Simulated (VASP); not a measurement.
# InP: DFT settings for training a machine-learned force field, 4 variants

InP, F-43m (no. 216), 32 atoms in the cell. PBE, machine-learned force field (training under varied DFT settings); PAW potentials In, P (PBE set).

| k mesh | DFT setting moved | Force error on the training data (meV/Å) | Energy error on the training data (meV/atom) | Change of the training forces when computed anew to a tighter threshold (meV/Å) | MD steps with a DFT calculation | MD steps | Time (s) |
|---|---|---|---|---|---|---|---|
| 2 × 2 × 2 | as recommended | 10.0 | 0.166 | 0.83 | 102 | 2000 | 1825 |
| 1 × 1 × 1 | Gamma point alone | 18.7 | 0.336 | 0.91 | 130 | 2000 | 726 |
| 2 × 2 × 2 | wider smearing | ? | ? | ? | ? | ? | 2049 |
| 2 × 2 × 2 | narrow smearing | 10.0 | 0.171 | 0.82 | 102 | 2000 | 1971 |

What would be expected in the open row?

Answer: Force error on the training data (meV/Å): 9.9, Energy error on the training data (meV/atom): 0.160, Change of the training forces when computed anew to a tighter threshold (meV/Å): 0.61, MD steps with a DFT calculation: 107, MD steps: 2000.

Limits: Each row's error is against its own DFT data and its own structures: it shows how well they can be learned, not how right they are.

## Input of the first row

INCAR.step1:
```
SYSTEM = InP
PREC     = Normal         ! precision mode
ENCUT    = 340            ! plane-wave cutoff, eV
EDIFF    = 1E-6           ! SCF threshold, eV
ISMEAR   = 0              ! smearing method
SIGMA    = 0.1            ! smearing width, eV
ALGO     = Normal         ! electronic algorithm
LREAL    = Auto         
LASPH    = .TRUE.         ! aspherical terms in the spheres
NELM     = 80             ! most SCF steps
NELMIN   = 4            
LWAVE    = .FALSE.        ! write WAVECAR
LCHARG   = .FALSE.        ! write CHGCAR
GGA      = PE             ! functional
KPAR     = 4            
NCORE    = 2            
IBRION   = 0              ! ionic algorithm
NSW      = 2000           ! ionic steps
POTIM    = 2              ! step
TEBEG    = 350          
TEEND    = 700          
ISYM     = 0            
MDALGO   = 3            
LANGEVIN_GAMMA= 10 10        
ISIF     = 2              ! what is computed and relaxed
RANDOM_SEED= 573893 0 0   
ML_LMLFF = .TRUE.       
ML_MODE  = train        
NWRITE   = 0            
ML_MCONF = 600          
ML_MB    = 1200          
```

INCAR.step2:
```
SYSTEM = InP
ML_LMLFF = .TRUE.       
ML_MODE  = refit        
LWAVE    = .FALSE.        ! write WAVECAR
LCHARG   = .FALSE.        ! write CHGCAR
```

INCAR.step3:
```
SYSTEM = InP
PREC     = Normal         ! precision mode
ENCUT    = 340            ! plane-wave cutoff, eV
EDIFF    = 1E-7           ! SCF threshold, eV
ISMEAR   = 0              ! smearing method
SIGMA    = 0.1            ! smearing width, eV
ALGO     = Normal         ! electronic algorithm
LREAL    = Auto         
LASPH    = .TRUE.         ! aspherical terms in the spheres
NELM     = 80             ! most SCF steps
NELMIN   = 4            
LWAVE    = .FALSE.        ! write WAVECAR
LCHARG   = .FALSE.        ! write CHGCAR
GGA      = PE             ! functional
KPAR     = 4            
NCORE    = 2            
IBRION   = 11             ! ionic algorithm
ISIF     = 2              ! what is computed and relaxed
NSW      = 5              ! ionic steps
ISYM     = 0             
```

KPOINTS.step1:
```
k-points
0
Monkhorst-Pack
  2 2 2
```

KPOINTS.step2:
```
k-points
0
Gamma
  1 1 1
```

POSCAR.fr:
```
  0.009323256512    0.239480869814    0.775146912047
  0.984367494618    0.474614322086    0.527487226131
  0.007847482772    0.736443732824    0.264545699788
  0.246438029767    0.011701033756    0.744746486773
  0.002834596471    0.987427281739    0.031435476318
  0.259171877969    0.264254196116    0.501786163265
  0.250136921069    0.461164857363    0.252279078426
  0.509585532455    0.763332465125    0.765993312903
  0.260078118601    0.764050094012    0.014935206904
  0.486313082305    0.976906069371    0.502381661033
  0.517137341812    0.236655320313    0.262845803075
  0.743541225813    0.480529126191    0.768284776757
  0.487933368974    0.490481290180    0.003851618880
  0.750841774779    0.735255512778    0.506847453041
  0.764225172906    0.992440870619    0.274928142589
  0.735042573620    0.251408055499    0.995727053808
  0.770773530826    0.993362532708    0.523957089414
  0.768387347237    0.225970457011    0.258850335481
  0.762596751584    0.517758735378    0.037630374782
  0.000136748546    0.731141278892    0.523098003097
  0.748264650835    0.746749448316    0.761799408447
  0.010552797137    0.987157176403    0.279235131232
  0.981070450003    0.219226673728    0.999557107281
  0.252981962314    0.513810277139    0.525822980265
  0.005513329407    0.489289566132    0.776839782804
  0.249676925565    0.721782881781    0.249924816034
  0.252755262106    0.006254204425    0.009527055208
  0.501899657372    0.243233369257    0.510641136163
  0.257101931473    0.265032461588    0.745702890176
  0.510452753864    0.491056499658    0.259988013267
  0.505765390122    0.738470465603    0.020634901593
  0.498603958698    0.998468269506    0.763340494222

  0.003944029901    0.217067498498    0.726236941020
  0.989541566679    0.462219935156    0.479652680355
  0.977294358046    0.703888213944    0.223876884701
  0.268274771024    0.995901853413    0.743422800624
  0.028559763298    0.012784968638    0.026266339742
  0.279855555862    0.232806227478    0.466582389985
  0.256845467543    0.521824847299    0.251706546101
  0.494892409695    0.701412459223    0.747878755645
  0.282674056449    0.747258153890    0.005510556000
  0.497535661705    0.976132377066    0.503421242880
  0.503319050788    0.232393535077    0.222944596609
  0.766667023073    0.492699233172    0.753976287287
  0.484769499181    0.460235119158    0.000143930287
  0.783036371322    0.745224488739    0.510217704885
  0.751905063543    0.980594394199    0.256253065226
  0.740649771457    0.201551937534    0.974768845744
  0.740849965191    0.969265530633    0.489004033044
  0.762336912421    0.221850935105    0.234044553849
  0.735019825737    0.450154707960    0.972702720035
  0.023961477832    0.732543517577    0.508483620135
  0.771270837329    0.758035760303    0.760950383125
  0.007988871318    0.973320427383    0.250754788686
  0.004839288086    0.242515831929    0.991793555648
  0.253163841525    0.480346867496    0.481460547234
  0.011101792025    0.476305646872    0.743267727390
  0.235354787761    0.744636884741    0.234965795685
  0.237943208973    0.977388589414    0.972078397384
  0.536786979800    0.245900377163    0.496236508542
  0.264687039964    0.237780989599    0.736963349775
  0.531546783641    0.500090971174    0.277986513745
  0.526282621020    0.725501800210    0.005367484764
  0.504498525304    0.954886786407    0.743702234965

  0.052604317445    0.230673208915    0.790633131962
  0.064744936740    0.544995910289    0.527629509535
  0.040086468423    0.773909523452    0.274597959672
  0.303896153711    0.034057616459    0.744525556119
  0.072711868686    0.052989858546    0.020923073025
  0.286884102596    0.290101420012    0.526268741501
  0.335313948698    0.573059841908    0.281050534616
  0.553419613942    0.763709441942    0.752429815410
  0.289494986799    0.760358833323    0.002687969675
  0.535040731528    0.047163823917    0.520114333306
  0.551103489263    0.289773902288    0.276476673155
  0.811108184174    0.520439893548    0.753615859683
  0.579958499755    0.552012264468    0.996541061421
  0.776627025870    0.781689055044    0.519179123226
  0.814076828091    0.021594626775    0.279194789883
  0.769252328432    0.273668728426    0.024560338780
  0.778722437006    0.026334310037    0.521916349324
  0.820859441337    0.289774944823    0.289585056841
  0.808996324826    0.515485200157    0.992069368583
  0.050171799049    0.787577533633    0.526591325479
  0.827906791871    0.792717187365    0.785079285707
  0.060090015997    0.025097520002    0.265211961837
  0.064120194646    0.311364029704    0.047935779371
  0.296148492221    0.538851265903    0.500568698402
  0.050406948450    0.494276370297    0.757558683012
  0.284006594862    0.792138606365    0.269950209089
  0.317011464012    0.031089853485    0.020085585899
  0.543464689434    0.304719741483    0.533974856289
  0.306057240389    0.285030880573    0.775312542652
  0.545463146318    0.520233245328    0.240255278244
  0.567172897937    0.797532782605    0.024426895065
  0.540943040231    0.012690247833    0.767182847152

  0.987378097848    0.260658633438    0.755492974280
  0.036909985027    0.523633587775    0.541977761116
  0.014921815393    0.768027835282    0.249446554201
  0.247691128748    0.008031749876    0.734169283215
  0.071888536429    0.051987237511    0.010354852724
  0.277310871491    0.275720143410    0.512537856335
  0.259723474921    0.494817400846    0.252231331346
  0.553912212262    0.799465922528    0.771597714713
  0.281803756441    0.784603477235    0.055049071965
  0.542699699361    0.032392186632    0.547898724676
  0.527683451833    0.251474727642    0.220893088467
  0.750444720256    0.518735860766    0.726031402827
  0.513402829920    0.544948480241    0.013910561515
  0.777811698772    0.762126087603    0.485107665343
  0.791367327525    0.022854095158    0.248134449466
  0.774378288901    0.329082730612    0.020947001109
  0.744935733280    0.996227768373    0.477965504046
  0.788688648864    0.292387967083    0.249893364806
  0.737447514790    0.535694728873    0.966454340015
  0.009115724616    0.736433704080    0.486292358896
  0.802720785824    0.796953799351    0.766613991798
  0.037540848334    0.018085969714    0.250027996642
  0.006101415439    0.271175384136    0.012517955217
  0.285844298612    0.530277480874    0.519044953383
  0.044147001438    0.534443940486    0.788950370708
  0.283998803339    0.775274256610    0.279623949148
  0.275568351300    0.003770512450    0.993172348759
  0.505902990153    0.248488517493    0.467977456403
  0.251372015894    0.263765804635    0.751849854611
  0.500928091086    0.496065025651    0.236126051575
  0.513693478696    0.787963057187    0.008098105366
  0.537770751018    0.054784820476    0.792522734704
```

POSCAR.step1:
```
InP
1.0
   -5.861000000000      5.861000000000      5.861000000000
    5.861000000000     -5.861000000000      5.861000000000
    5.861000000000      5.861000000000     -5.861000000000
In P
16 16
Direct
   -0.008050097003      0.244623990544      0.739116411427
    0.006376486599      0.502713623805      0.507967028343
   -0.000184445920      0.751003745693      0.243154268849
    0.245083296938      0.002054876534      0.759763957441
    0.009228296517     -0.003866487451      0.003284868880
    0.243617528581      0.235179862741      0.490705522768
    0.243850951058      0.493127786390      0.244281041201
    0.496660038065      0.749815460906      0.752509601596
    0.245837733846      0.743686816866      0.006344445318
    0.494093656812     -0.002200402753      0.493665871955
    0.499911984233      0.243206085202      0.243505911861
    0.742608171802      0.496414290660      0.743078326620
    0.494213838865      0.495564529077     -0.012522799767
    0.759658166305      0.747989614663      0.500311957840
    0.745753688322     -0.015865210647      0.241166928051
    0.740045396030      0.239991268206      0.000392539905
    0.753614795259      0.003729285146      0.497495926181
    0.748152546331      0.238327488973      0.247730396297
    0.753113418122      0.505719708563     -0.005997768612
    0.015732719068      0.756194145089      0.515355462904
    0.751198112986      0.751220173338      0.758628266217
    0.004882297061     -0.002388223231      0.256553627817
    0.003009689639      0.254084709217      0.000857751600
    0.250460772257      0.499372834090      0.497352308664
    0.000157704983      0.505112469792      0.746099899636
    0.237287456013      0.736789082053      0.237205612914
    0.243183869233     -0.000020802421      0.003103722454
    0.496756306816      0.238785896314      0.496340776710
    0.247017328111      0.237363320574      0.746631538231
    0.497685905610      0.496070089485      0.248314964898
    0.504206855553      0.747077351403      0.006575735561
    0.489550357505     -0.007493976842      0.734152604347
```

POSCAR.step2:
```
InP
1.0
   -5.8610000000      5.8610000000      5.8610000000
    5.8610000000     -5.8610000000      5.8610000000
    5.8610000000      5.8610000000     -5.8610000000
In P
16 16
Direct
    0.0000000000      0.2500000000      0.7500000000
    0.0000000000      0.5000000000      0.5000000000
    0.0000000000      0.7500000000      0.2500000000
    0.2500000000      0.0000000000      0.7500000000
    0.0000000000      0.0000000000      0.0000000000
    0.2500000000      0.2500000000      0.5000000000
    0.2500000000      0.5000000000      0.2500000000
    0.5000000000      0.7500000000      0.7500000000
    0.2500000000      0.7500000000      0.0000000000
    0.5000000000      0.0000000000      0.5000000000
    0.5000000000      0.2500000000      0.2500000000
    0.7500000000      0.5000000000      0.7500000000
    0.5000000000      0.5000000000      0.0000000000
    0.7500000000      0.7500000000      0.5000000000
    0.7500000000      0.0000000000      0.2500000000
    0.7500000000      0.2500000000      0.0000000000
    0.7500000000      0.0000000000      0.5000000000
    0.7500000000      0.2500000000      0.2500000000
    0.7500000000      0.5000000000      0.0000000000
    0.0000000000      0.7500000000      0.5000000000
    0.7500000000      0.7500000000      0.7500000000
    0.0000000000      0.0000000000      0.2500000000
    0.0000000000      0.2500000000      0.0000000000
    0.2500000000      0.5000000000      0.5000000000
    0.0000000000      0.5000000000      0.7500000000
    0.2500000000      0.7500000000      0.2500000000
    0.2500000000      0.0000000000      0.0000000000
    0.5000000000      0.2500000000      0.5000000000
    0.2500000000      0.2500000000      0.7500000000
    0.5000000000      0.5000000000      0.2500000000
    0.5000000000      0.7500000000      0.0000000000
    0.5000000000      0.0000000000      0.7500000000
```

1 further input file isn't shown.

Commands (each step's output is kept before the next begins):
```
cat potpaw_PBE.64/In/POTCAR potpaw_PBE.64/P/POTCAR > POTCAR
# POSCAR: the crystal's sites, moved at random by about 0.06 A along each axis
cp INCAR.step1 INCAR
cp KPOINTS.step1 KPOINTS
cp POSCAR.step1 POSCAR
mpirun -np 8 vasp_std > vasp.out
cp ML_ABN ../ML_AB.mesh
cp ML_ABN ML_AB
cp INCAR.step2 INCAR
cp KPOINTS.step2 KPOINTS
cp POSCAR.step2 POSCAR
mpirun -np 8 vasp_gam > vasp.out
# POSCAR.fr: 4 further structures after the one in POSCAR, taken evenly from ML_AB
cp INCAR.step3 INCAR
cp KPOINTS.step1 KPOINTS
cp POSCAR.step3 POSCAR
mpirun -np 8 vasp_std < POSCAR.fr > vasp.out
```

Changes of the last row against the first:
```
(steps 1 and 3)
- SIGMA = 0.1
+ SIGMA = 0.01
```

VASP 6.6.1 took 1825 s on 8 cores (Intel Xeon Platinum 8559C (Emerald Rapids)), a shared host.
